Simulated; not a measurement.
The calculation used DFT PBE, scalar-relativistic, plane waves, PAW. All cells share a 420 eV cutoff and Γ-centred k meshes spaced at most about 0.3 Å⁻¹ (about 0.25 or finer for metals, 2π included). No spin polarisation.

These are static total energies at zero pressure.

Compare these two cells of Si₃AsF, each relaxed at this level.

1.

```
CELL_PARAMETERS angstrom
3.36312 1.94170 2.46742
-3.36312 1.94170 2.46742
0.00000 -3.88340 2.46742
ATOMIC_POSITIONS crystal
Si 0.50000 0.82245 0.17755
Si 0.17755 0.50000 0.82245
Si 0.82245 0.17755 0.50000
As 0.00000 0.00000 0.00000
F 0.50000 0.50000 0.50000
```

2.

```
CELL_PARAMETERS angstrom
4.10869 0.00000 0.00000
-2.05434 3.55823 0.00000
0.00000 0.00000 5.66719
ATOMIC_POSITIONS crystal
Si 0.66667 0.33333 0.21511
Si 0.66667 0.33333 0.78489
Si 0.00000 0.00000 0.00000
As 0.00000 0.00000 0.50000
F 0.33333 0.66667 0.00000
```

**Question.** Which is lower in energy, and by how much?

**Answer.** Cell 1 is lower, by 9 meV/atom. Cell 1 has space group R32 (No. 155), 19.3 Å³/atom and no gap on its mesh; cell 2 has space group P-6m2 (No. 187), 16.6 Å³/atom and no gap. Counting As or Si atoms around F (for each partner element, those within 1.25 times its shortest distance or 1.15 times the sum of covalent radii, where it is the nearest in units of that sum or under 1.3; the shortest distance is added where it is long for a bond), cell 1 has F 3 from 2.2 Å and cell 2 has F 9 from 2.4 Å. Cell 1 holds Si–Si chains (shortest 2.47 Å); cell 2 holds Si–Si pairs (shortest 2.44 Å). The lower one is the more open, so pressure narrows the difference. Even the lower one lies +0.06 eV/atom against the reference forms of the elements (uncorrected), a margin that errors in the energy of the gaseous reference can exceed. Both come from invented guesses.

For metals, differences of a few meV/atom aren't resolved. Cells relaxed within their symmetry can be saddle points.
